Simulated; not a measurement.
AlRu:

```
Al Ru
1.0
     2.85071    0.00000    0.00000
     0.00000    2.85071    0.00000
     0.00000    0.00000    3.86603
Al Ru
1 1
Direct
  0.50000 0.50000 0.50000
  0.00000 0.00000 0.00000
```

The cell was built by a generator and needn't be a form met in nature.

- Program: an electronic-structure code
- Task: relaxation of cell and atoms
- Functional: PBEsol0
- Potentials or basis: built-in PAW
- Cutoff: 420 eV (not typed: the program's choice for these potentials)
- k mesh: 5 × 5 × 4
- Occupations: fermi-dirac, width 0.05 eV
- Spin: no spin polarisation

At the start: volume 15.71 Å³/atom.

Task: Where does the relaxation end?

Result: It ends after 10 steps and the volume is 12.87 Å³/atom (-18.0 %); space group Pm-3m (No. 221, to 0.05 Å).

Step by step:
```csv
step,energy change (eV),largest force (eV/Å),volume (Å³)
1,0.0000,0.0000,31.42
2,-0.4326,0.0000,28.12
3,-0.6387,0.0000,26.40
4,-1.0406,0.0000,25.77
5,-1.3018,0.0000,25.29
6,-1.3885,0.0000,26.27
7,-1.3969,0.0000,25.74
8,-1.3972,0.0000,25.75
9,-1.3972,0.0000,25.75
10,-1.3964,0.0000,25.75
```

Final structure:
```cif
data_structure
_symmetry_space_group_name_H-M 'P 1'
_symmetry_Int_Tables_number 1
_cell_length_a 2.9515
_cell_length_b 2.9515
_cell_length_c 2.9558
_cell_angle_alpha 90.000
_cell_angle_beta 90.000
_cell_angle_gamma 90.000
_cell_volume 25.75
loop_
_atom_site_label
_atom_site_type_symbol
_atom_site_fract_x
_atom_site_fract_y
_atom_site_fract_z
_atom_site_occupancy
Al1 Al 0.50000 0.50000 0.50000 1
Ru1 Ru 0.00000 0.00000 0.00000 1
```

Caveat: the k mesh is coarse (spacing up to 0.44 Å⁻¹), so the values aren't converged, least of all with exact exchange; the volume moved by over 15 %; the plane-wave basis is chosen anew once the cell has moved, so the energies of steps on either side of that aren't comparable; the PAW data sets come from PBE, with cores solved anew for the run's functional, which leaves a small shift of forces and pressure.

Cost: the PBEsol0 cell relaxation behind this (2 atoms in its input) took 73 s on one NVIDIA H100 GPU, with 2 threads of AMD EPYC 7R13 (Zen 3). The host was shared, so the time is rough. The program was a development build.
